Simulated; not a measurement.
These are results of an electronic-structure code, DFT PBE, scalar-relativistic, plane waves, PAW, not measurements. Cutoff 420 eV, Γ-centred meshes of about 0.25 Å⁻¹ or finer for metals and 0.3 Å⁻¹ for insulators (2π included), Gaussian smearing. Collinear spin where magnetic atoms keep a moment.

Structures of MnAs, relaxed with PBE:

A. (ferromagnetic moments up to 3.6 μB)

```cif
data_structure
_symmetry_space_group_name_H-M 'Fm-3m'
_symmetry_Int_Tables_number 225
_cell_length_a 5.1673
_cell_length_b 5.1673
_cell_length_c 5.1673
_cell_angle_alpha 90.000
_cell_angle_beta 90.000
_cell_angle_gamma 90.000
_cell_volume 137.97
loop_
_atom_site_label
_atom_site_type_symbol
_atom_site_symmetry_multiplicity
_atom_site_Wyckoff_symbol
_atom_site_fract_x
_atom_site_fract_y
_atom_site_fract_z
_atom_site_occupancy
Mn1 Mn 4 a 0.00000 0.00000 0.00000 1
As1 As 4 b 0.50000 0.00000 0.00000 1
```

B. (ferromagnetic moments up to 2.9 μB)

```cif
data_structure
_symmetry_space_group_name_H-M 'P6_3/mmc'
_symmetry_Int_Tables_number 194
_cell_length_a 3.6562
_cell_length_b 3.6562
_cell_length_c 5.5024
_cell_angle_alpha 90.000
_cell_angle_beta 90.000
_cell_angle_gamma 120.000
_cell_volume 63.70
loop_
_atom_site_label
_atom_site_type_symbol
_atom_site_symmetry_multiplicity
_atom_site_Wyckoff_symbol
_atom_site_fract_x
_atom_site_fract_y
_atom_site_fract_z
_atom_site_occupancy
Mn1 Mn 2 a 0.00000 0.00000 0.50000 1
As1 As 2 d 0.33333 0.66667 0.75000 1
```

With PBE the energies per atom relative to A are: B −149 meV.

Question: What do the differences become with r2SCAN (500 eV) at these PBE geometries?

Answer: The order stays B < A.

| cell | group | coarse PBE screen (meV/atom, to 10) | PBE, fine mesh (meV/atom) | r2SCAN at the PBE cell (meV/atom) | r2SCAN pressure (GPa) | gap PBE (eV) | gap r2SCAN (eV) |
| --- | --- | --- | --- | --- | --- | --- | --- |
| A | Fm-3m | 0 | 0 | 0 | 3.0 | 0.00 | 0.00 |
| B | P6_3/mmc | -140 | -149 | -25 | 7.0 | 0.00 | 0.00 |

Energies count from A, gaps are read on the mesh, and pressure is positive in compression.

Cells relaxed within their symmetry can be saddle points.

Wall-clock times with 2 to 4 atoms in the input, where recorded: PBE cell relaxation (2 runs), 93 s to 2.9 min each; r2SCAN single point (2 runs), 94 s to 3.4 min each. They ran on one thread of Intel Xeon at 2.5 GHz (Skylake/Cascade Lake). Launch command: `dft run input.yaml --threads 1 --pin off --max-ram 2560MiB --backend cpu --events-out ev --progress --plain --runs-dir out`. This isn't a like-for-like benchmark. The hosts were shared, and the program was a development build.
